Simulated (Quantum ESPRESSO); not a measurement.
# TiTe (Fm-3m) in Quantum ESPRESSO: notebook

Runs on TiTe. Level: LDA. Tasks: phonons.

All numbers are computed with Quantum ESPRESSO 7.5; they aren't measurements. Logs are shortened: lines on timing, memory, paths and dates and some standing lists are left out, and cuts for length are marked.

### 1 Starting point

It takes space group Fm-3m (No. 225, cubic). The conventional cell has a = 6.100 Å, b = 6.100 Å, c = 6.100 Å, α = 90.00°, β = 90.00°, γ = 90.00°. Ti (site symmetry m-3m) has 6 Te at 3.05 Å as nearest neighbours. Te (site symmetry m-3m) is surrounded by 6 Ti at 3.05 Å.

The cell comes from a database or a generator and needn't be the stable form of this composition.

### 2 Phonons, LDA

File pw.in:

```
&CONTROL
  calculation = 'scf'
  prefix = 'pwscf'
  outdir = './tmp'
  pseudo_dir = './pseudo'
  tprnfor = .true.
  tstress = .true.
  disk_io = 'low'
/
&SYSTEM
  ibrav = 0
  A = 4.31344585
  nat = 2
  ntyp = 2
  ecutwfc = 45
  ecutrho = 360
  nbnd = 15
  occupations = 'smearing'
  smearing = 'mv'
  degauss = 0.01469973
/
&ELECTRONS
  conv_thr = 4d-10
  electron_maxstep = 120
  mixing_beta = 0.5
/
ATOMIC_SPECIES
Ti    47.8670 ti_lda_v1.4.uspp.F.UPF
Te   127.6000 te_lda_v1.uspp.F.UPF
CELL_PARAMETERS alat
   0.0000000000    0.7071067810    0.7071067810
   0.7071067810    0.0000000000    0.7071067810
   0.7071067810    0.7071067810    0.0000000000
ATOMIC_POSITIONS alat
Ti     0.7071067810    0.7071067810    0.7071067810
Te     0.0000000000    0.0000000000    0.0000000000
K_POINTS automatic
8 8 8 0 0 0
```

File relax.in:

```
&CONTROL
  calculation = 'vc-relax'
  prefix = 'pwscf'
  outdir = './tmp'
  pseudo_dir = './pseudo'
  tprnfor = .true.
  tstress = .true.
  disk_io = 'low'
  nstep = 40
  forc_conv_thr = 0.0001
  etot_conv_thr = 1d-06
/
&SYSTEM
  ibrav = 0
  A = 4.31344585
  nat = 2
  ntyp = 2
  ecutwfc = 45
  ecutrho = 360
  nbnd = 15
  occupations = 'smearing'
  smearing = 'mv'
  degauss = 0.01469973
/
&ELECTRONS
  conv_thr = 4d-10
  electron_maxstep = 120
  mixing_beta = 0.5
/
&IONS
  ion_dynamics = 'bfgs'
/
&CELL
  cell_dynamics = 'bfgs'
  press = 0
  press_conv_thr = 0.2
/
ATOMIC_SPECIES
Ti    47.8670 ti_lda_v1.4.uspp.F.UPF
Te   127.6000 te_lda_v1.uspp.F.UPF
CELL_PARAMETERS alat
   0.0000000000    0.7071067810    0.7071067810
   0.7071067810    0.0000000000    0.7071067810
   0.7071067810    0.7071067810    0.0000000000
ATOMIC_POSITIONS alat
Ti     0.7071067810    0.7071067810    0.7071067810
Te     0.0000000000    0.0000000000    0.0000000000
K_POINTS automatic
8 8 8 0 0 0
```

File scf2.in:

```
&CONTROL
  calculation = 'scf'
  prefix = 'pwscf'
  outdir = './tmp'
  pseudo_dir = './pseudo'
  tprnfor = .true.
  tstress = .true.
  disk_io = 'low'
/
&SYSTEM
  ibrav = 0
  A = 3.90142466
  nat = 2
  ntyp = 2
  ecutwfc = 45
  ecutrho = 360
  nbnd = 15
  occupations = 'smearing'
  smearing = 'mv'
  degauss = 0.01469973
/
&ELECTRONS
  conv_thr = 1d-13
  electron_maxstep = 120
  mixing_beta = 0.5
  startingpot = 'file'
  startingwfc = 'file'
/
ATOMIC_SPECIES
Ti    47.8670 ti_lda_v1.4.uspp.F.UPF
Te   127.6000 te_lda_v1.uspp.F.UPF
CELL_PARAMETERS alat
   0.0000000000    0.7071067818    0.7071067818
   0.7071067818    0.0000000000    0.7071067818
   0.7071067818    0.7071067818    0.0000000000
ATOMIC_POSITIONS alat
Ti     0.7071067818    0.7071067818    0.7071067818
Te     0.0000000000    0.0000000000    0.0000000000
K_POINTS automatic
8 8 8 0 0 0
```

File ph.in:

```
phonons of TiTe
&INPUTPH
  prefix = 'pwscf'
  outdir = './tmp'
  tr2_ph = 1d-18
  fildyn = 'dyn'
  niter_ph = 90
  alpha_mix(1) = 0.4
/
0.0000000000 0.0000000000 0.0000000000
```

File dynmat.in:

```
&INPUT
  fildyn = 'dyn'
  asr = 'crystal'
  filout = 'dynmat.disp'
  fileig = 'dynmat.eig'
/
```

Potentials or basis: GBRV 1.5 LDA.

On the command line:

```
$ OMP_NUM_THREADS=1 pw.x -in pw.in > pw.out
$ OMP_NUM_THREADS=1 pw.x -in relax.in > relax.out
$ OMP_NUM_THREADS=1 pw.x -in scf2.in > scf2.out
$ OMP_NUM_THREADS=1 ph.x -in ph.in > ph.out
$ OMP_NUM_THREADS=1 dynmat.x -in dynmat.in > dynmat.out
```

pw.out:

```text
This program is part of the open-source Quantum ESPRESSO suite
     for quantum simulation of materials; please cite
[... 9 lines left out ...]
     --------------------
     sticks:   dense  smooth     PW     G-vecs:    dense   smooth      PW
     Sum        1651     823    253                44375    15593    2685

     Using Slab Decomposition

     bravais-lattice index     =            0
     lattice parameter (alat)  =       8.1512  a.u.
     unit-cell volume          =     382.9611 (a.u.)^3
     number of atoms/cell      =            2
     number of atomic types    =            2
     number of electrons       =        18.00
     number of Kohn-Sham states=           15
     kinetic-energy cutoff     =      45.0000  Ry
     charge density cutoff     =     360.0000  Ry
     scf convergence threshold =      4.0E-10
     mixing beta               =       0.5000
     number of iterations used =            8  plain     mixing
     Exchange-correlation= SLA  PZ   NOGX NOGC
                           (   1   1   0   0   0   0   0)

     celldm(1)=   8.151231  celldm(2)=   0.000000  celldm(3)=   0.000000
     celldm(4)=   0.000000  celldm(5)=   0.000000  celldm(6)=   0.000000

     crystal axes: (cart. coord. in units of alat)
               a(1) = (   0.000000   0.707107   0.707107 )
               a(2) = (   0.707107   0.000000   0.707107 )
               a(3) = (   0.707107   0.707107   0.000000 )

     reciprocal axes: (cart. coord. in units 2 pi/alat)
               b(1) = ( -0.707107  0.707107  0.707107 )
               b(2) = (  0.707107 -0.707107  0.707107 )
               b(3) = (  0.707107  0.707107 -0.707107 )

     PseudoPot. # 1 for Ti read from file:
     ti_lda_v1.4.uspp.F.UPF
     Pseudo is Ultrasoft + core correction, Zval = 12.0
     Generated by new atomic code, or converted to UPF format
     Using radial grid of  851 points,  6 beta functions with:
                l(1) =   0
                l(2) =   0
                l(3) =   1
                l(4) =   1
                l(5) =   2
                l(6) =   2
     Q(r) pseudized with  6 coefficients,  rinner =    1.000   1.000   1.000
                                                       1.000   1.000

     PseudoPot. # 2 for Te read from file:
     te_lda_v1.uspp.F.UPF
     Pseudo is Ultrasoft + core correction, Zval =  6.0
     Generated by new atomic code, or converted to UPF format
     Using radial grid of  891 points,  5 beta functions with:
                l(1) =   0
                l(2) =   0
                l(3) =   1
                l(4) =   1
                l(5) =   2
     Q(r) pseudized with  6 coefficients,  rinner =    1.800   1.800   1.800
                                                       1.800   1.800

     atomic species   valence    mass     pseudopotential
     Ti               12.00    47.86700     Ti( 1.00)
     Te                6.00   127.60000     Te( 1.00)

     48 Sym. Ops., with inversion, found

   Cartesian axes

     site n.     atom                  positions (alat units)
         1        Ti     tau(   1) = (   0.7071068   0.7071068   0.7071068  )
         2        Te     tau(   2) = (   0.0000000   0.0000000   0.0000000  )

     number of k points=    29  Marzari-Vanderbilt smearing, width (Ry)=  0.0147
                       cart. coord. in units 2pi/alat
        k(    1) = (   0.0000000   0.0000000   0.0000000), wk =   0.0039062
        k(    2) = (   0.0883883   0.0883883  -0.0883883), wk =   0.0312500
        k(    3) = (   0.1767767   0.1767767  -0.1767767), wk =   0.0312500
        k(    4) = (   0.2651650   0.2651650  -0.2651650), wk =   0.0312500
        k(    5) = (  -0.3535534  -0.3535534   0.3535534), wk =   0.0156250
        k(    6) = (   0.1767767   0.0000000   0.0000000), wk =   0.0234375
[... 21 lines left out ...]
        k(   28) = (  -0.7071068   0.1767767   0.0000000), wk =   0.0468750
        k(   29) = (  -0.7071068   0.3535534   0.0000000), wk =   0.0234375

     Dense  grid:    44375 G-vectors     FFT dimensions: (  50,  50,  50)

     Smooth grid:    15593 G-vectors     FFT dimensions: (  36,  36,  36)

     Check: negative core charge=   -0.000004

     Initial potential from superposition of free atoms

     starting charge      16.9998, renormalised to      18.0000

     negative rho (up, down):  5.851E-04 0.000E+00
     Starting wfcs are   14 randomized atomic wfcs +    1 random wfcs

     Self-consistent Calculation

     iteration #  1     ecut=    45.00 Ry     beta= 0.50
     Davidson diagonalization with overlap
     ethr =  1.00E-02,  avg # of iterations =  4.6

     negative rho (up, down):  5.349E-04 0.000E+00

     total energy              =    -145.70105664 Ry
     estimated scf accuracy    <       0.18502604 Ry

     iteration #  2     ecut=    45.00 Ry     beta= 0.50
     Davidson diagonalization with overlap
     ethr =  1.03E-03,  avg # of iterations =  3.3
[... 19 lines left out ...]
     negative rho (up, down):  3.349E-04 0.000E+00

     total energy              =    -145.77540385 Ry
     estimated scf accuracy    <       0.00075228 Ry

     iteration #  5     ecut=    45.00 Ry     beta= 0.50
     Davidson diagonalization with overlap
     c_bands:  1 eigenvalues not converged
     ethr =  4.18E-06,  avg # of iterations =  5.2

     negative rho (up, down):  3.257E-04 0.000E+00

     total energy              =    -145.77557915 Ry
     estimated scf accuracy    <       0.00011853 Ry

     iteration #  6     ecut=    45.00 Ry     beta= 0.50
     Davidson diagonalization with overlap
     ethr =  6.58E-07,  avg # of iterations =  1.8
[... 33 lines left out ...]
     iteration # 10     ecut=    45.00 Ry     beta= 0.50
     Davidson diagonalization with overlap
     ethr =  6.69E-12,  avg # of iterations =  3.6

     negative rho (up, down):  3.261E-04 0.000E+00

     End of self-consistent calculation

          k = 0.0000 0.0000 0.0000 (  1917 PWs)   bands (ev):

   -49.4313 -25.9853 -25.9853 -25.9853  -4.6774   6.4694   6.4694   6.4694
     7.4460   7.4460   7.4460   7.5599   7.5599   9.2689  15.1983

          k = 0.0884 0.0884-0.0884 (  1952 PWs)   bands (ev):

   -49.4312 -25.9869 -25.9855 -25.9855  -4.5681   5.3789   5.9717   5.9717
     7.5540   7.5540   7.6557   8.1566   8.1566  10.1755  14.0871

          k = 0.1768 0.1768-0.1768 (  1949 PWs)   bands (ev):
[... 6 lines left out ...]
   -49.4308 -25.9945 -25.9862 -25.9862  -3.9365   2.7133   4.9329   4.9329
     8.0775   8.0775   8.1394   9.9072   9.9072  10.4402  12.6578

          k =-0.3536-0.3536 0.3536 (  1946 PWs)   bands (ev):

   -49.4307 -25.9961 -25.9863 -25.9863  -3.7737   2.2741   4.7911   4.7911
     8.2098   8.2098   8.3573   9.9944  10.3142  10.3142  12.1081

          k = 0.1768 0.0000 0.0000 (  1957 PWs)   bands (ev):

   -49.4312 -25.9867 -25.9859 -25.9859  -4.5344   5.1190   6.0079   6.0079
     7.3105   7.6087   7.9348   7.9348   8.1128  10.6825  14.1772

          k = 0.2652 0.0884-0.0884 (  1961 PWs)   bands (ev):

   -49.4310 -25.9895 -25.9864 -25.9861  -4.3113   4.1298   5.3807   5.5338
     7.3955   7.7961   8.0547   8.4338   8.8476  11.7756  12.8482

          k = 0.3536 0.1768-0.1768 (  1962 PWs)   bands (ev):
[... 11 lines left out ...]
   -49.4307 -25.9948 -25.9876 -25.9863  -3.8136   2.6029   4.6167   4.8232
     8.0949   8.1036   8.2858   9.1872  10.1979  10.7717  12.6119

          k =-0.0884-0.2652 0.2652 (  1949 PWs)   bands (ev):

   -49.4309 -25.9920 -25.9873 -25.9858  -4.0963   3.3979   4.9621   5.0726
     7.8295   7.8962   8.1804   8.6437   9.9429  11.3172  13.1093

          k = 0.0000-0.1768 0.1768 (  1955 PWs)   bands (ev):

   -49.4311 -25.9887 -25.9865 -25.9854  -4.4007   4.4915   5.5113   5.5618
     7.6095   7.7544   8.0102   8.0181   9.0564  11.1211  13.6567

          k = 0.3536 0.0000 0.0000 (  1964 PWs)   bands (ev):

   -49.4309 -25.9900 -25.9873 -25.9873  -4.1829   3.7987   5.4644   5.4644
     7.0042   7.7291   8.3985   8.3985   8.4764  11.2950  13.5687

          k = 0.4419 0.0884-0.0884 (  1963 PWs)   bands (ev):

   -49.4308 -25.9923 -25.9880 -25.9878  -3.9489   3.3091   4.8780   5.1706
     7.1438   7.9820   8.3745   8.5299   8.9947  10.3739  13.2382

          k =-0.1768-0.5303 0.5303 (  1949 PWs)   bands (ev):

   -49.4307 -25.9939 -25.9892 -25.9878  -3.7361   2.9641   4.2159   4.8989
     7.5209   8.2760   8.3580   8.8123   9.0007  10.4862  13.0026

          k =-0.0884-0.4419 0.4419 (  1952 PWs)   bands (ev):

   -49.4306 -25.9938 -25.9902 -25.9872  -3.6923   2.8922   3.9766   4.7861
     7.9617   8.1832   8.2556   8.6791   9.5007  10.8574  13.2548

          k = 0.0000-0.3536 0.3536 (  1947 PWs)   bands (ev):

   -49.4307 -25.9928 -25.9896 -25.9863  -3.8522   3.0614   4.2986   4.8568
     7.9818   8.1394   8.2899   8.4339  10.1187  11.1784  13.1678

          k = 0.5303 0.0000-0.0000 (  1964 PWs)   bands (ev):

   -49.4307 -25.9932 -25.9886 -25.9886  -3.8301   3.1772   5.1443   5.1443
     6.7237   7.8534   8.4626   8.4626   8.7876   9.2124  13.2889

          k =-0.0884-0.6187 0.6187 (  1961 PWs)   bands (ev):

   -49.4306 -25.9939 -25.9896 -25.9888  -3.7029   3.1362   4.5238   4.9962
     6.9672   8.1092   8.3984   8.4200   8.6581   9.3552  13.2631

          k =-0.0000-0.5303 0.5303 (  1938 PWs)   bands (ev):

   -49.4306 -25.9930 -25.9914 -25.9882  -3.6451   3.3882   3.6055   4.8481
     7.4326   8.3061   8.4257   8.4574   8.7150  10.2805  13.4686

          k =-0.7071 0.0000 0.0000 (  1964 PWs)   bands (ev):

   -49.4306 -25.9945 -25.9892 -25.9892  -3.6874   3.0644   5.0440   5.0440
     6.6141   7.9061   8.3658   8.4219   8.4219   8.9244  13.2100

          k = 0.3536 0.1768-0.0000 (  1959 PWs)   bands (ev):

   -49.4309 -25.9914 -25.9879 -25.9864  -4.0793   3.5181   4.9693   5.1013
     7.5110   7.9395   8.3005   8.3883   9.4052  11.7051  12.5096

          k =-0.2652-0.4419 0.6187 (  1946 PWs)   bands (ev):
[... 11 lines left out ...]
   -49.4306 -25.9932 -25.9894 -25.9882  -3.7721   3.1606   4.5913   4.7340
     7.3377   8.0774   8.3491   8.4599   8.9887  10.1640  13.3571

          k =-0.0884-0.4419 0.6187 (  1945 PWs)   bands (ev):

   -49.4306 -25.9931 -25.9908 -25.9885  -3.6541   3.2438   3.9105   4.5641
     7.6791   8.2096   8.3250   8.5172   8.6570  11.0620  13.2901

          k = 0.0000-0.3536 0.5303 (  1948 PWs)   bands (ev):

   -49.4306 -25.9927 -25.9912 -25.9878  -3.6743   3.1610   3.8615   4.6066
     8.0189   8.0486   8.2818   8.4603   9.0447  11.7736  12.6157

          k =-0.7071 0.1768 0.0000 (  1950 PWs)   bands (ev):

   -49.4306 -25.9937 -25.9900 -25.9892  -3.6542   3.2283   4.4657   4.4828
     7.2707   8.0619   8.3703   8.4224   8.5027   9.9275  13.3318

          k =-0.7071 0.3536 0.0000 (  1964 PWs)   bands (ev):

   -49.4306 -25.9919 -25.9919 -25.9892  -3.6201   3.7139   3.7139   4.0737
     8.0552   8.0552   8.1180   8.4230   8.4963  12.0506  13.1010

     the Fermi energy is     7.9212 ev

!    total energy              =    -145.77559822 Ry
     estimated scf accuracy    <          3.0E-11 Ry
     smearing contrib. (-TS)   =      -0.00162205 Ry
     internal energy E=F+TS    =    -145.77397618 Ry

     The total energy is F=E-TS. E is the sum of the following terms:
     one-electron contribution =     -65.30081535 Ry
     hartree contribution      =      36.86299360 Ry
     xc contribution           =     -32.13210035 Ry
     ewald contribution        =     -85.20405409 Ry

     convergence has been achieved in  10 iterations

     negative rho (up, down):  3.261E-04 0.000E+00

     Forces acting on atoms (cartesian axes, Ry/au):

     atom    1 type  1   force =     0.00000000   -0.00000000   -0.00000000
     atom    2 type  2   force =    -0.00000000   -0.00000000    0.00000000

     Total force =     0.000000     Total SCF correction =     0.000000

     Computing stress (Cartesian axis) and pressure

     negative rho (up, down):  3.261E-04 0.000E+00
          total   stress  (Ry/bohr**3)                   (kbar)     P=     -146.38
  -0.00099509  -0.00000000   0.00000000         -146.38       -0.00        0.00
  -0.00000000  -0.00099509   0.00000000           -0.00     -146.38        0.00
   0.00000000  -0.00000000  -0.00099509            0.00       -0.00     -146.38

=------------------------------------------------------------------------------=
   JOB DONE.
=------------------------------------------------------------------------------=
```

It took 4 min on 1 thread of Intel Xeon Platinum 8375C at 2.90GHz (Ice Lake), shared host; peak memory 0.22 GiB.

Results:

* Free energy: -1984.2709 eV
* Relaxed volume: 21.00 Å³/atom
* Relaxed cell: a = 3.901 Å, b = 3.901 Å, c = 3.901 Å, α = 60.00°, β = 60.00°, γ = 60.00°
* Space group after relaxing (to 0.05 Å): Fm-3m (No. 225)
* Pressure after relaxing: 0.0 GPa
* Band gap on the k mesh: none (metal or under the smearing width)
* Highest phonon frequency at Γ: 195 cm⁻¹

The path:
| step | energy change (eV) | largest force (eV/Å) | pressure (GPa) | volume (Å³) |
| --- | --- | --- | --- | --- |
| 1 | 0.0000 | 0.0000 | -14.64 | 56.75 |
| 2 | -0.3592 | 0.0000 | -13.06 | 52.62 |
| 3 | -0.7571 | 0.0000 | -8.23 | 46.81 |
| 4 | -0.8394 | 0.0000 | 7.09 | 39.42 |
| 5 | -0.8914 | 0.0000 | -1.19 | 42.52 |
| 6 | -0.8934 | 0.0000 | -0.13 | 42.05 |
| 7 | -0.8934 | 0.0000 | 0.00 | 41.99 |
| 8 | -0.8934 | 0.0000 | 0.00 | 41.99 |

Final structure:
```
CELL_PARAMETERS angstrom
0.00000 2.75872 2.75872
2.75872 0.00000 2.75872
2.75872 2.75872 0.00000
ATOMIC_POSITIONS crystal
Ti 0.50000 0.50000 0.50000
Te 0.00000 0.00000 0.00000
```

Levels at points of the mesh, in eV from the Fermi level:
```
             k point  band 7  band 8  band 9  band 10  band 11  band 12
  (0.00, 0.00, 0.00)   -1.23   -1.23   -0.92    -0.92    -0.92    -0.60
 (0.00, 0.00, -0.50)   -4.00   -4.00    0.43     0.43     0.74     2.38
(0.00, -0.50, -0.50)   -3.35   -3.35   -2.33    -0.01     0.79     0.79
```

Phonon frequencies in cm⁻¹ (negative: imaginary):
| q point | frequencies |
| --- | --- |
| (0.000, 0.000, 0.000) | -6 -6 -6 195 195 195 |

Optical modes at Γ, degenerate ones joined:
| cm⁻¹ | components | symmetry | active in |
| --- | --- | --- | --- |
| 195 | 3 | T1u | IR |

Caveat: the volume moved by over 15 % at a fixed basis, so the end points are rough. The run has no spin-orbit coupling, so splittings on Te are missing.

(Part 1 of 2 ends here.)
